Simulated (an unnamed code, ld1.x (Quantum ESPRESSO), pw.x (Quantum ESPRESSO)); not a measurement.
**pw.x on diamond Te: one setting changed**

Potential: norm-conserving Troullier–Martins (Kleinman–Bylander form), ld1.x (Quantum ESPRESSO) 7.5, PBE; core [Kr] 4d10, reference 5s2 5p2; waves: 5p (bound): rc 2.20 bohr; 5d channel at 0.15 Ry: rc 2.30 bohr; 5s (bound): rc 1.70 bohr; local part: the s channel; core correction: Bessel-smoothed model core inside 1.05 bohr.

The reference run (k-mesh 8³, cutoffs 70/280 Ry, Fermi–Dirac 0.01 Ry, mixing_beta 0.4, conv_thr 1e-9, no spin) gives -0.33 GPa at 46.441 Å³/atom, where all-electron LAPW gives -0.00 GPa. This run, with its own iteration cap, changes degauss to 1e-05, a wrong or extreme entry chosen on purpose.

```
&control
  calculation='scf', prefix='x', pseudo_dir='./', outdir='./tmp', tstress=.true., disk_io='none'
/
&system
  ibrav=0, nat=2, ntyp=1, ecutwfc=70, ecutrho=280, nbnd=14,
  occupations='smearing', smearing='fd', degauss=1e-05
/
&electrons
  conv_thr=1e-09, mixing_beta=0.4, electron_maxstep=70
/
ATOMIC_SPECIES
Te 1.0 Te.UPF
CELL_PARAMETERS angstrom
  0.00000000 3.59446165 3.59446165
  3.59446165 0.00000000 3.59446165
  3.59446165 3.59446165 0.00000000
ATOMIC_POSITIONS crystal
Te 0.0000 0.0000 0.0000
Te 0.2500 0.2500 0.2500
K_POINTS automatic
8 8 8 0 0 0
```

```bash
pw.x < Te.scf.in > Te.scf.out
```

Problem. How does the run end?

Solution. It converges in 9 iterations; the free energy moves by +32.0 meV/atom and the pressure by -0.03 GPa. With next to no smearing the run approaches the zero-width result on this mesh, which converges more slowly with k-points.

```
Message from routine setup:
     using ibrav=0 with symmetry is DISCOURAGED, use correct ibrav instead
     lattice parameter (alat)  =       9.6061  a.u.
     unit-cell volume          =     626.7988 (a.u.)^3
     number of electrons       =        12.00
     number of Kohn-Sham states=           14
     kinetic-energy cutoff     =      70.0000  Ry
     charge density cutoff     =     280.0000  Ry
     scf convergence threshold =      1.0E-09
     Exchange-correlation= PBE
     number of k points=    29  Fermi-Dirac smearing, width (Ry)=  0.0000
     iteration #  1     ecut=    70.00 Ry     beta= 0.40
     total energy              =    -162.64044318 Ry
     estimated scf accuracy    <       0.66594627 Ry
     iteration #  2     ecut=    70.00 Ry     beta= 0.40
     total energy              =    -162.61204927 Ry
     estimated scf accuracy    <       0.11388365 Ry
     iteration #  3     ecut=    70.00 Ry     beta= 0.40
     total energy              =    -162.63136330 Ry
     estimated scf accuracy    <       0.00179198 Ry
     iteration #  4     ecut=    70.00 Ry     beta= 0.40
     total energy              =    -162.63151800 Ry
     estimated scf accuracy    <       0.00013210 Ry
     iteration #  5     ecut=    70.00 Ry     beta= 0.40
     total energy              =    -162.63153210 Ry
     estimated scf accuracy    <       0.00000444 Ry
     iteration #  6     ecut=    70.00 Ry     beta= 0.40
     total energy              =    -162.63153444 Ry
     estimated scf accuracy    <       0.00000072 Ry
     iteration #  7     ecut=    70.00 Ry     beta= 0.40
     total energy              =    -162.63153461 Ry
     estimated scf accuracy    <       0.00000006 Ry
     iteration #  8     ecut=    70.00 Ry     beta= 0.40
     total energy              =    -162.63153460 Ry
     estimated scf accuracy    <       0.00000002 Ry
     iteration #  9     ecut=    70.00 Ry     beta= 0.40
     the Fermi energy is     3.2731 ev
!    total energy              =    -162.63153461 Ry
     estimated scf accuracy    <          1.4E-10 Ry
     smearing contrib. (-TS)   =      -0.00000027 Ry
     The total energy is F=E-TS. E is the sum of the following terms:
     one-electron contribution =       0.31327719 Ry
     hartree contribution      =       4.23697825 Ry
     xc contribution           =    -138.63216051 Ry
     ewald contribution        =     -28.54962927 Ry
     convergence has been achieved in   9 iterations
          total   stress  (Ry/bohr**3)                   (kbar)     P=       -3.56
     Message from routine punch:
     Nothing written, as per user request (disk_io='none')
```

The run took about 40 s on one core of a shared host (Neoverse-V2, 96 threads, 371 GiB, load 41).
